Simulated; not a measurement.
All numbers below come from an electronic-structure code, DFT PBE, scalar-relativistic, plane waves, PAW. Settings: cutoff 420 eV, Γ-centred meshes spaced at most about 0.3 Å⁻¹, and about 0.25 Å⁻¹ or finer for metals (2π included), Gaussian smearing. No spin polarisation.

These are static total energies at zero pressure.

Compare these two cells of In3Se2, each relaxed at this level.

A.

```yaml
crystal:
  lattice:
    - [2.08390, 1.20314, 9.30833]
    - [-2.08390, 1.20314, 9.30833]
    - [0.00000, -2.40628, 9.30833]
  atoms:
    - { symbol: In, position: [0.79417, 0.79417, 0.79417] }
    - { symbol: In, position: [0.20583, 0.20583, 0.20583] }
    - { symbol: In, position: [0.00000, 0.00000, 0.00000] }
    - { symbol: Se, position: [0.40569, 0.40569, 0.40569] }
    - { symbol: Se, position: [0.59431, 0.59431, 0.59431] }
```

B.

```yaml
crystal:
  lattice:
    - [-2.77767, 2.77767, 4.75834]
    - [2.77767, -2.77767, 4.75834]
    - [2.77767, 2.77767, -4.75834]
  atoms:
    - { symbol: In, position: [0.00000, 0.00000, 0.00000] }
    - { symbol: In, position: [0.33266, 0.33266, 0.00000] }
    - { symbol: In, position: [0.66734, 0.66734, 0.00000] }
    - { symbol: Se, position: [0.50000, 0.00000, 0.50000] }
    - { symbol: Se, position: [0.00000, 0.50000, 0.50000] }
```

**Question.** Which is lower in energy, and by how much?

**Answer.** A is lower, by 119 meV/atom. A has the anti-tetradymite type, space group R-3m (No. 166), 28.0 Å³/atom and no gap on its mesh; B has space group I4/mmm (No. 139), 29.4 Å³/atom and no gap. Counting Se atoms around In (those within 1.25 times the shortest such distance or 1.15 times the sum of covalent radii, 1.27 where that leaves under three; the shortest distance is added where it exceeds 1.18 times the sum of covalent radii; a slash parts the counts of unlike sites), A has In 3/6 from 3.1 Å and B has In 4/4 from 3.2 Å. The denser one is the lower, and pressure would at first widen the difference. In A, In on a site of symmetry 3m has 3 Se at 2.86 Å and 3 In at 3.25 Å; around In on a site of symmetry -3m lie 6 Se at 3.14 Å; Se is surrounded by 3 In at 2.86 Å and 3 In at 3.14 Å. In B, In on a site of symmetry 4/mmm has 4 Se at 2.78 Å and 2 In at 3.17 Å; In on a site of symmetry 4mm has 2 In at 3.17–3.19 Å and 4 Se at 3.20 Å; around Se lie 2 In at 2.78 Å and 4 In at 3.20 Å. Both come from invented guesses.

In R-3m, I4/mmm an odd number of electrons in the primitive cell allows no gap without spin; a larger cell or a magnetic state could open one. Cells relaxed within their symmetry can be saddle points.
